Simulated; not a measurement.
# Formation energy of LuTe in the rocksalt structure

The computed numbers are results of PBE with spin–orbit coupling (two-component spinors) in a plane-wave PAW code at 420 eV, Γ-centred 10×10×10 mesh, 0.05 eV Gaussian smearing; PAW files: the program's generated set soft_2.

The start was a prototype's sites filled with these elements; the Crystallography Open Database holds the compound in this structure.

Symmetry: Fm-3m, No. 225, cubic system. The conventional cell has a = 6.042 Å, b = 6.042 Å, c = 6.042 Å, α = 90.00°, β = 90.00°, γ = 90.00°. Lu (site symmetry m-3m) has 6 Te at 3.02 Å as nearest neighbours. Te (site symmetry m-3m) is surrounded by 6 Lu at 3.02 Å. (Shells end 15 % past the nearest neighbour.)

The elements were computed in their standard states with the same datasets, cutoff and functional. Total energies depend on the potentials used, so only differences within one code and one set of settings carry meaning.

Energy of the relaxed cell (2 atoms, smearing extrapolated to zero): -21734.307 eV. Elements, in eV/atom: Lu -14749.571, Te -6982.686.

Problem. What is the formation energy?

Solution. [-21734.307 − (1 × -14749.571 + 1 × -6982.686)] / 2 = -1.03 eV/atom, or -99 kJ per mole of atoms.

The value is for 0 K, without zero-point energy. A negative value shows stability against the elements alone, not against other compounds or structures.

The calculation's cell holds 41 valence electrons, an odd number. Without magnetic order each Kramers pair of bands takes two, so one stays part-filled and the crystal must be a metal. (Only strong correlation, outside this picture, could make a Mott insulator of it.) A formal count (Lu³⁺, Te²⁻) leaves 1 electron a formula unit beyond the anions' closed shells. It goes into the bands above the anion p states, which fits the metal found. The relaxed cell is 4 % larger in volume than the cell of this structure in the Crystallography Open Database (26.48 Å³/atom, 1964).

The run behind this (2 atoms in its input, 2 SCF iterations) needed 36 s of wall time on 4 threads of Arm Neoverse V2, with a peak memory of 0.94 GiB. Launch command: `dft run input.yaml --threads 4 --pin off --max-ram 8192MiB --backend cpu --events-out ev --progress --plain --runs-dir out`. The host was shared with other jobs. The program was a development build.
